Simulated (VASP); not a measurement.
## VASP 6.6.1 run: MgZnO$_{2}$

INCAR

```
EDIFF = 1E-7
LREAL = .FALSE.
LASPH = .TRUE.
ENCUT = 450
GGA = PE
ISIF = 2
PREC = Accurate
LCHARG = .FALSE.
NSW = 0
ISMEAR = -1
IBRION = -1
NELM = 120
NBANDS = 21
LWAVE = .FALSE.
SIGMA = 0.02
```

KPOINTS

```
KPOINTS created by Atomic Simulation Environment
0
Gamma
8 8 6
0 0 0
```

POSCAR

```
Mg O  Zn
 1.0000000000000000
     2.9993138445000000    0.0205452998000000    0.0000000000000000
     0.0205452998000000    2.9993138445000000    0.0000000000000000
     0.0000000000000000    0.0000000000000000    4.2340485834999999
 Mg  O   Zn
   1   2   1
Cartesian
  0.0000000000000000  0.0000000000000000  0.0000000000000000
  0.0000000000000000  0.0000000000000000  2.1170242917500004
  1.5099295721500003  1.5099295721500003  0.0000000000000000
  1.5099295721500003  1.5099295721500003  2.1170242917500004
```

The recommended PBE PAW datasets give the neutral cell 26 valence electrons.

Command

```
mpirun -np 1 vasp_std
```

OSZICAR

```
N       E                     dE             d eps       ncg     rms          rms(c)
DAV:   1     0.167482196242E+03    0.16748E+03   -0.12381E+04  3711   0.142E+03
DAV:   2    -0.903331863580E+01   -0.17652E+03   -0.16559E+03  3701   0.325E+02
DAV:   3    -0.235466653925E+02   -0.14513E+02   -0.14388E+02  4042   0.943E+01
DAV:   4    -0.237226947198E+02   -0.17603E+00   -0.17594E+00  3916   0.105E+01
DAV:   5    -0.237237872936E+02   -0.10926E-02   -0.10926E-02  3906   0.876E-01    0.120E+01
DAV:   6    -0.204843235825E+02    0.32395E+01   -0.71978E+00  5158   0.589E+01    0.713E+00
DAV:   7    -0.205691437400E+02   -0.84820E-01   -0.16576E+00  3701   0.130E+01    0.424E+00
DAV:   8    -0.205520912026E+02    0.17053E-01   -0.23091E-01  3753   0.412E+00    0.949E-01
DAV:   9    -0.205357078414E+02    0.16383E-01   -0.39105E-02  4712   0.341E+00    0.173E-01
DAV:  10    -0.205362119880E+02   -0.50415E-03   -0.87357E-03  3618   0.710E-01    0.642E-02
DAV:  11    -0.205363200561E+02   -0.10807E-03   -0.19601E-04  3809   0.219E-01    0.112E-02
DAV:  12    -0.205363260693E+02   -0.60132E-05   -0.20260E-05  4697   0.994E-02    0.685E-03
DAV:  13    -0.205363258924E+02    0.17690E-06   -0.36867E-06  4453   0.321E-02    0.264E-03
DAV:  14    -0.205363258259E+02    0.66527E-07   -0.41939E-07  3728   0.549E-03
   1 F= -.20536326E+02 E0= -.20536326E+02  d E =-.395236E-12
```

Standard output (part)

```
POSCAR found type information on POSCAR MgO Zn
 POSCAR found :  3 types and       4 ions
 LDA part: xc-table for (Slater+PW92), standard interpolation
 POSCAR, INCAR and KPOINTS ok, starting setup
 WAVECAR not read
 entering main loop
```

From OUTCAR

```
k-points           NKPTS =     84   k-points in BZ     NKDIM =     84   number of bands    NBANDS=     21

   NELECT =      26.0000    total number of electrons

   dimension x,y,z NGX =    24 NGY =   24 NGZ =   30
   dimension x,y,z NGXF=    48 NGYF=   48 NGZF=   60

  energy-cutoff  :      450.00
  volume of cell :       38.09
      direct lattice vectors                 reciprocal lattice vectors
     2.999313845  0.020545300  0.000000000     0.333425235 -0.002283963  0.000000000
     0.020545300  2.999313845  0.000000000    -0.002283963  0.333425235  0.000000000
     0.000000000  0.000000000  4.234048583     0.000000000  0.000000000  0.236180568

 k-points in reciprocal lattice and weights: KPOINTS created by Atomic Simulation Env
   0.00000000  0.00000000  0.00000000       0.003
   0.12500000 -0.00000000  0.00000000       0.010
   0.25000000 -0.00000000  0.00000000       0.010
   0.37500000 -0.00000000  0.00000000       0.010
   0.50000000 -0.00000000  0.00000000       0.005
   0.12500000  0.12500000  0.00000000       0.005
   0.25000000  0.12500000  0.00000000       0.010
   0.37500000  0.12500000  0.00000000       0.010
   ...

 E-fermi :   4.1210

 k-point     1 :       0.0000    0.0000    0.0000
  band No.  band energies     occupation
      1     -14.9864      2.00000
      2     -13.4376      2.00000
      3      -1.8853      2.00000
      4      -1.6297      2.00000
      5      -1.1168      2.00000
      6      -1.1156      2.00000
      7      -1.0553      2.00000
      8      -0.8056      2.00000
      9       0.8176      2.00000
     10       0.9316      2.00000
     11       2.3046      2.00000
     12       2.3057      2.00000
     13       2.3516      2.00000
     14       5.2713      0.00000
     15      10.6254      0.00000
     16      12.9236      0.00000
     17      14.8883      0.00000
     18      19.7132      0.00000
     19      19.7886      0.00000
     20      19.8152      0.00000
     21      20.0853      0.00000

 k-point     2 :       0.1250   -0.0000    0.0000
  band No.  band energies     occupation
      1     -14.8719      2.00000
      2     -13.4186      2.00000
      3      -1.8911      2.00000
      4      -1.7056      2.00000
      5      -1.3220      2.00000
      6      -1.1111      2.00000
      7      -0.9980      2.00000
      8      -0.9249      2.00000
      9       0.5860      2.00000
     10       1.1623      2.00000
     11       1.6277      2.00000
     12       2.2290      2.00000
     13       2.4336      2.00000
     14       6.1315      0.00000
     15      11.0824      0.00000
     16      13.1517      0.00000
     17      14.7615      0.00000
     18      18.0726      0.00000
     19      18.9404      0.00000
     20      19.6291      0.00000
     21      19.9780      0.00000

 ...

  Total        1.3805121      1.3805121      1.3645883     -0.2737172      0.0000000      0.0000000
  in kB       58.0726350     58.0726350     57.4027806    -11.5141907      0.0000000      0.0000000
  external PRESSURE =      57.8493502 kB  Pullay stress =       0.0000000 kB

 POSITION                                       TOTAL-FORCE (eV/Angst)
 -----------------------------------------------------------------------------------
      0.00000      0.00000      0.00000        -0.000000      0.000000      0.000000
      0.00000      0.00000      2.11702        -0.000000      0.000000      0.000000
      1.50993      1.50993      0.00000         0.000000      0.000000      0.000000
      1.50993      1.50993      2.11702        -0.000000      0.000000      0.000000
 -----------------------------------------------------------------------------------
    total drift:                                0.000000     -0.000000     -0.000000

  FREE ENERGIE OF THE ION-ELECTRON SYSTEM (eV)
  ---------------------------------------------------
  free  energy   TOTEN  =       -20.5363258259 eV

  energy  without entropy=      -20.5363258259  energy(sigma->0) =      -20.53632583
```

It converged. Results: gap between bands v and c on the k mesh 1.62 eV; least direct gap on the k mesh 2.92 eV; pressure 5.8 GPa. Band v is the last that the valence electrons fill when counted band by band, and c is the next.

On sound settings PBE gives a gap of 1.62 eV on its mesh and a pressure of 7.0 GPa for the intended cell.

The run took about 44 s on one core of a shared host (Intel Xeon Platinum 8488C) and held 0.19 GiB at most.
